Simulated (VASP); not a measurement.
# LaAs in VASP: one cell, several levels of theory, part 2 of 2

The system is LaAs in the zincblende structure, a generated structure that needn't be the ground state.

VASP 6.6.1, plane waves, PAW.

### Step 3. r2SCAN

Input file INCAR:

```
ENCUT = 520.000000
SIGMA = 0.010000
EDIFF = 1.00e-07
ALGO = Normal
METAGGA = R2SCAN
PREC = Accurate
IBRION = -1
ISIF = 2
ISMEAR = 0
NBANDS = 15
NELM = 120
NSW = 0
LASPH = .TRUE.
LCHARG = .TRUE.
LELF = .TRUE.
LWAVE = .FALSE.
LREAL = .FALSE.
```

Input file KPOINTS:

```
KPOINTS created by Atomic Simulation Environment
0
Gamma
6 6 6
0 0 0
```

Input file KPOINTS_OPT:

```
special points
7
Reciprocal
0.0000000000 0.0000000000 0.0000000000 1
-0.5000000000 -0.5000000000 0.0000000000 1
-0.3750000000 -0.3750000000 0.2500000000 1
-0.3750000000 0.0000000000 0.3750000000 1
0.0000000000 0.0000000000 0.5000000000 1
-0.5000000000 -0.2500000000 0.2500000000 1
0.2500000000 -0.5000000000 -0.2500000000 1
```

Input file POSCAR:

```
La As
 1.0000000000000000
    -0.0085003289000000    3.4001315603000002    3.4001315603000002
     3.4001315603000002   -0.0085003289000000    3.4001315603000002
     3.3916312313999999    3.3916312313999999    0.0000000000000000
 La  As
   1   1
Cartesian
 -0.0000000000000000 -0.0000000000000000 -0.0035632183263388
  1.6958156157000004  1.6958156157000004  1.7036289984763393
```

On the command line:

```console
$ mpirun -np 1 vasp_std
```

Printed to the terminal (iteration lines stand in OSZICAR):

```text
POSCAR found type information on POSCAR LaAs
 POSCAR found :  2 types and       2 ions
 -----------------------------------------------------------------------------
|                                                                             |
|                                                                             |
|     You enforced a specific xc type in the INCAR file but a different       |
|     I HOPE YOU KNOW WHAT YOU ARE DOING!                                     |
|                                                                             |
 -----------------------------------------------------------------------------

 LDA part: xc-table for (None), standard interpolation
 POSCAR, INCAR and KPOINTS ok, starting setup
 FFT: planning ... GRIDC
 FFT: planning ... GRID_SOFT
 FFT: planning ... GRID
 WAVECAR not read
 entering main loop
 Start KPOINTS_OPT (optional k-point list driver)
k-point batch [1-7\7]
```

OSZICAR:

```text
N       E                     dE             d eps       ncg     rms          rms(c)
DAV:   1     0.107987568347E+03    0.10799E+03   -0.56275E+03  1380   0.123E+03
DAV:   2    -0.343013496295E+02   -0.14229E+03   -0.13156E+03  1816   0.192E+02
DAV:   3    -0.509152122747E+02   -0.16614E+02   -0.16263E+02  1931   0.111E+02
DAV:   4    -0.517403202768E+02   -0.82511E+00   -0.82257E+00  2670   0.193E+01
DAV:   5    -0.517631543908E+02   -0.22834E-01   -0.22827E-01  1744   0.296E+00    0.427E+00
DAV:   6    -0.470805244040E+02    0.46826E+01   -0.20893E+00  2168   0.836E+00    0.259E+00
DAV:   7    -0.471120487380E+02   -0.31524E-01   -0.14011E+00  2386   0.583E+00    0.125E+00
DAV:   8    -0.471162918413E+02   -0.42431E-02   -0.26135E-01  2440   0.352E+00    0.664E-01
DAV:   9    -0.471202236766E+02   -0.39318E-02   -0.41629E-02  2514   0.125E+00    0.285E-01
DAV:  10    -0.471187851877E+02    0.14385E-02   -0.67233E-03  2601   0.765E-01    0.135E-01
DAV:  11    -0.471189321058E+02   -0.14692E-03   -0.25299E-03  2672   0.424E-01    0.466E-02
DAV:  12    -0.471189225939E+02    0.95119E-05   -0.34925E-04  2642   0.205E-01    0.167E-02
DAV:  13    -0.471189237579E+02   -0.11640E-05   -0.27944E-05  2316   0.448E-02    0.899E-03
DAV:  14    -0.471189243859E+02   -0.62804E-06   -0.15098E-05  1974   0.264E-02    0.229E-03
DAV:  15    -0.471189249713E+02   -0.58534E-06   -0.19229E-06  2156   0.136E-02    0.123E-03
DAV:  16    -0.471189249366E+02    0.34670E-07   -0.20310E-07  1974   0.299E-03
   1 F= -.47118925E+02 E0= -.47118925E+02  d E =-.254743E-13
       N       E                     dE             ncg
DAV:   1     0.112770669642E+04   -0.26722E+04      210
DAV:   2     0.184626183932E+03   -0.94308E+03      265
DAV:   3     0.657718539470E+02   -0.11885E+03      293
DAV:   4     0.586899920094E+02   -0.70819E+01      413
DAV:   5     0.585482803961E+02   -0.14171E+00      290
DAV:   6     0.585382734630E+02   -0.10007E-01      399
DAV:   7     0.585380713438E+02   -0.20212E-03      252
DAV:   8     0.585380438951E+02   -0.27449E-04      399
DAV:   9     0.585380432337E+02   -0.66146E-06      273
DAV:  10     0.585380431739E+02   -0.59736E-07      272
```

OUTCAR, selected sections:

```text
k-points           NKPTS =     46   k-points in BZ     NKDIM =     46   number of bands    NBANDS=     15

   NELECT =      16.0000    total number of electrons

   dimension x,y,z NGX =    36 NGY =   36 NGZ =   36
   dimension x,y,z NGXF=    72 NGYF=   72 NGZF=   72

  energy-cutoff  :      520.00
  volume of cell :       78.62
      direct lattice vectors                 reciprocal lattice vectors
    -0.008500329  3.400131560  3.400131560    -0.146686417  0.146686417  0.147053133
     3.400131560 -0.008500329  3.400131560     0.146686417 -0.146686417  0.147053133
     3.391631231  3.391631231  0.000000000     0.147421688  0.147421688 -0.147053133

 k-points in reciprocal lattice and weights: KPOINTS created by Atomic Simulation Env
   0.00000000  0.00000000  0.00000000       0.005
   0.16666667 -0.00000000  0.00000000       0.019
   0.33333333 -0.00000000  0.00000000       0.019
   0.50000000 -0.00000000  0.00000000       0.009
   0.16666667  0.16666667  0.00000000       0.009
   0.33333333  0.16666667  0.00000000       0.019
   0.50000000  0.16666667  0.00000000       0.019
  -0.33333333  0.16666667  0.00000000       0.019
[... 38 more k-points ...]

 E-fermi :   3.1050

 k-point     1 :       0.0000    0.0000    0.0000
  band No.  band energies     occupation
      1     -30.0778      2.00000
      2     -13.2987      2.00000
      3     -13.2985      2.00000
      4     -13.2982      2.00000
      5      -6.2693      2.00000
      6       1.8643      2.00000
      7       1.8745      2.00000
      8       1.8849      2.00000
      9       5.0403      0.00000
     10       6.1852      0.00000
     11       6.1866      0.00000
     12       6.1879      0.00000
     13       6.3615      0.00000
     14       6.3620      0.00000
     15       6.3626      0.00000

 k-point     2 :       0.1667   -0.0000    0.0000
  band No.  band energies     occupation
      1     -30.0748      2.00000
      2     -13.3700      2.00000
      3     -13.3064      2.00000
      4     -13.3062      2.00000
      5      -6.1341      2.00000
      6       1.7138      2.00000
      7       1.9824      2.00000
      8       1.9940      2.00000
      9       5.4792      0.00000
     10       6.0209      0.00000
     11       6.0267      0.00000
     12       6.1669      0.00000
     13       6.2989      0.00000
     14       6.2991      0.00000
     15       6.3640      0.00000

 k-point     3 :       0.3333   -0.0000    0.0000
  band No.  band energies     occupation
      1     -30.0686      2.00000
      2     -13.5062      2.00000
      3     -13.3222      2.00000
      4     -13.3222      2.00000
      5      -5.8818      2.00000
      6       1.7244      2.00000
      7       2.1851      2.00000
      8       2.1915      2.00000
      9       5.7979      0.00000
     10       5.9680      0.00000
     11       5.9777      0.00000
     12       6.1377      0.00000
     13       6.3042      0.00000
     14       6.3045      0.00000
     15       6.3672      0.00000

 k-point     4 :       0.5000   -0.0000    0.0000
  band No.  band energies     occupation
      1     -30.0655      2.00000
      2     -13.5714      2.00000
      3     -13.3302      2.00000
      4     -13.3300      2.00000
      5      -5.7659      2.00000
      6       1.8902      2.00000
      7       2.2713      2.00000
      8       2.2747      2.00000
      9       5.7928      0.00000
     10       6.0425      0.00000
     11       6.0463      0.00000
     12       6.0502      0.00000
     13       6.3116      0.00000
     14       6.3123      0.00000
     15       6.3687      0.00000

 k-point     5 :       0.1667    0.1667    0.0000
  band No.  band energies     occupation
      1     -30.0737      2.00000
      2     -13.3758      2.00000
      3     -13.3185      2.00000
      4     -13.3177      2.00000
      5      -6.0888      2.00000
      6       1.5536      2.00000
      7       2.0894      2.00000
      8       2.1077      2.00000
      9       5.5113      0.00000
     10       5.7096      0.00000
     11       6.2042      0.00000
     12       6.2203      0.00000
     13       6.2225      0.00000
     14       6.3676      0.00000
     15       6.3721      0.00000

 k-point     6 :       0.3333    0.1667    0.0000
  band No.  band energies     occupation
      1     -30.0685      2.00000
      2     -13.4785      2.00000
      3     -13.3385      2.00000
      4     -13.3354      2.00000
      5      -5.8757      2.00000
      6       1.5015      2.00000
      7       2.2806      2.00000
      8       2.3424      2.00000
      9       5.3672      0.00000
     10       5.9267      0.00000
     11       6.1218      0.00000
     12       6.2107      0.00000
     13       6.2679      0.00000
     14       6.3340      0.00000
     15       6.3814      0.00000

 k-point     7 :       0.5000    0.1667    0.0000
  band No.  band energies     occupation
      1     -30.0644      2.00000
      2     -13.5561      2.00000
      3     -13.3633      2.00000
      4     -13.3416      2.00000
      5      -5.7168      2.00000
      6       1.8123      2.00000
      7       2.2909      2.00000
      8       2.4477      2.00000
      9       5.4511      0.00000
     10       5.9874      0.00000
     11       6.0721      0.00000
     12       6.1481      0.00000
     13       6.2911      0.00000
     14       6.3217      0.00000
     15       6.3868      0.00000

 k-point     8 :      -0.3333    0.1667    0.0000
  band No.  band energies     occupation
      1     -30.0655      2.00000
      2     -13.5348      2.00000
      3     -13.3688      2.00000
      4     -13.3302      2.00000
      5      -5.7553      2.00000
      6       1.8865      2.00000
      7       2.1734      2.00000
      8       2.3434      2.00000
      9       5.6409      0.00000
     10       5.8599      0.00000
     11       6.0691      0.00000
     12       6.1532      0.00000
     13       6.2983      0.00000
     14       6.3106      0.00000
     15       6.3917      0.00000

[... the tables of k-points 9 to 46 left out ...]

  Total       -0.0315132     -0.0315132     -0.0321330      0.0218128      0.0000000      0.0000000
  in kB       -0.6422266     -0.6422266     -0.6548586      0.4445368      0.0000000      0.0000000
  external PRESSURE =      -0.6464373 kB  Pullay stress =       0.0000000 kB

 POSITION                                       TOTAL-FORCE (eV/Angst)
 -----------------------------------------------------------------------------------
      3.39163      3.39163      6.79670        -0.000000     -0.000000     -0.000264
      1.69582      1.69582      1.70363         0.000000      0.000000      0.000264
 -----------------------------------------------------------------------------------
    total drift:                                0.000000      0.000000     -0.001120

  FREE ENERGIE OF THE ION-ELECTRON SYSTEM (eV)
  ---------------------------------------------------
  free  energy   TOTEN  =       -47.1189249366 eV

  energy  without entropy=      -47.1189249366  energy(sigma->0) =      -47.11892494
```

Hardware: 1 MPI rank of Intel Xeon Platinum 8488C, shared host.

The levels at the points of KPOINTS_OPT are read from vasprun.xml.

Band energies at the special points (eV, zero at the top of v, the last band that the electrons fill by count):

```csv
point,v−1,v,c,c+1
Γ,-1.19,-1.18,1.98,3.12
X,-0.03,-0.02,1.77,2.91
U,-0.39,-0.27,1.73,2.98
K,-0.39,-0.26,1.73,2.98
L,-0.80,-0.80,2.73,2.98
W,-0.95,0.00,1.68,2.85
```

Gap with r2SCAN: 1.68 eV, direct (W). The pressure is -0.06 GPa; the forces vanish within 0.01 eV/Å.

Axes a, b and c in the maps are those of this run's conventional cell (a, b, c = 4.796, 4.821, 6.800 Å).

Density in a lattice plane of the grid's cell (edges 4.80 and 6.80 Å, at 0.500 of the third edge), which holds La and As.

Values in e/Å³, 12 rows by 8 columns:
```
 0.35  0.24  0.09  0.03  0.02  0.03  0.09  0.24
 0.53  0.56  0.20  0.05  0.02  0.05  0.20  0.56
-0.41  0.54  0.31  0.09  0.05  0.09  0.31  0.54
 0.53  0.61  0.30  0.28  0.44  0.28  0.30  0.61
 0.34  0.28  0.32  1.30  1.74  1.30  0.32  0.28
 0.09  0.10  0.40  1.67 -0.47  1.67  0.40  0.10
 0.03  0.03  0.22  1.41  1.73  1.41  0.22  0.03
 0.01  0.02  0.05  0.24  0.45  0.24  0.05  0.02
 0.01  0.01  0.02  0.04  0.05  0.04  0.02  0.01
 0.01  0.01  0.02  0.02  0.02  0.02  0.02  0.01
 0.03  0.02  0.02  0.02  0.02  0.02  0.02  0.02
 0.09  0.07  0.03  0.02  0.01  0.02  0.03  0.07
```
Columns run along the first of these edges and rows up along the second, over one cell in 8 and 12 even steps from the bottom left corner. Atoms in the plane (fractional): La at (0.50, 0.50), As at (0.00, 0.75).

ELF in the same plane.

Ten even steps from ' ' (0.02) to '@' (0.90):
```
%%%%%%##++--..      ..--++##%%%%
@@@@@@%%##++::      ::++##%%@@@@
%%%%@@@@%%##==..  ..==##%%@@@@%%
++##%%@@%%##==      ==##%%@@%%##
--++%%@@%%**::      ::**%%@@%%++
**##%%@@##--....::....--##@@%%##
%%@@@@%%++::==##%%##==::++%%@@@@
@@@@%%++--++%%@@@@@@%%++--++%%@@
%%%%**::--%%@@##**##@@%%--::**%%
##**::..++@@@@++..++@@@@++..::**
==::  ..++@@@@%%**%%@@@@++..  ::
..      ==%%@@@@@@@@@@%%==      
        ..==##%%%%%%##==..      
            ..::::....          
                                
                                
                                
....                          ..
====--..                  ..--==
####**++::..          ..::++**##
```
Columns run along the first of these edges and rows up along the second, over one cell in 16 and 20 even steps from the bottom left corner. Atoms in the plane (fractional): La at (0.50, 0.50), As at (0.00, 0.75).

Both are smooth fields of the valence electrons: close to the nuclei they are not physical.

Outside the cores ELF peaks at 0.85 in the shell around As, 1.0 Å from As.

### Step 4. Summary

What follows sums up all 2 parts.

| level | gap (eV) | pressure (GPa) | unnamed code: gap (eV) | unnamed code: pressure (GPa) |
| --- | --- | --- | --- | --- |
| PBE | 1.44 | 0.15 | 1.44 | 0.15 |
| r2SCAN | 1.68 | -0.06 | 1.68 | 0.00 |

In words: The gap runs from 1.44 eV (PBE) to 1.68 eV (r2SCAN). Spin-orbit coupling is left out, though the cell holds La (Z = 57); in an element this heavy it can shift bands and gaps by tenths of an eV. The two programs agree on the gap within 0.02 eV, far less than the spread between functionals. Each program uses its own PAW datasets and cutoff. VASP's cell holds 16 valence electrons and the unnamed code's 26.

Wall times with 2 atoms in the input: PBE single point, 69 s; r2SCAN single point, 3 min. They ran on one MPI rank of Intel Xeon Platinum 8488C. The times give a sense of scale, and aren't a controlled comparison. The machines were shared with other jobs, which can slow a run.
